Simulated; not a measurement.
The calculation used an electronic-structure code, DFT PBE, scalar-relativistic, plane waves, PAW. All cells share a 420 eV cutoff and Γ-centred k meshes spaced at most about 0.3 Å⁻¹ (about 0.25 or finer for metals, 2π included). No spin polarisation.

All energies are static (0 K, no zero-point motion).

Two forms of Ge2W3 were relaxed alike.

A. Space group R-3m (No. 166), trigonal, a = 4.592 Å, c = 13.175 Å. Around Ge lie 2 W at 2.63 Å, 3 Ge at 2.79 Å, 3 W at 2.80 Å and 6 W at 3.18 Å; W on a site of symmetry 3m has 1 Ge at 2.63 Å, 4 W at 2.65–2.79 Å, 3 Ge at 2.80 Å, 3 W at 3.17 Å and 3 Ge at 3.18 Å; W on a site of symmetry -3m has 2 Ge at 2.63 Å, 6 W at 2.79 Å and 6 Ge at 3.18 Å.

B. Space group P-3m1 (No. 164), trigonal, a = 4.294 Å, c = 5.354 Å. Around Ge lie 8 W at 2.55–2.75 Å and 3 Ge at 3.28 Å; W on a site of symmetry -3m has 6 Ge at 2.70 Å and 6 W at 2.99 Å; around W on a site of symmetry 3m lie 4 Ge at 2.55–2.60 Å, 1 Ge at 2.75 Å, 3 W at 2.99 Å and 3 W at 3.18 Å.

Question: Which would you expect to be lower, and how large is the difference?

Answer: A is lower, by 0.39 eV/atom. A has Ge and W ordered on bcc sites, space group R-3m (No. 166), 16.0 Å³/atom and no gap on its mesh; B has space group P-3m1 (No. 164), 17.1 Å³/atom and no gap. Counting Ge atoms around W (those within 1.25 times the shortest such distance or 1.15 times the sum of covalent radii, 1.27 where that leaves under three; a plus sign parts nearer from farther groups; a slash parts the counts of unlike sites), A has W 4+3/2+6 and B has W 5/6. The denser one is the lower, and pressure would at first widen the difference. Even the lower one lies +0.39 eV/atom against the reference forms of the elements (uncorrected), so neither is stable at this level. Both come from invented guesses.

These runs have no spin–orbit coupling, which can matter for W. Cells relaxed within their symmetry can be saddle points.
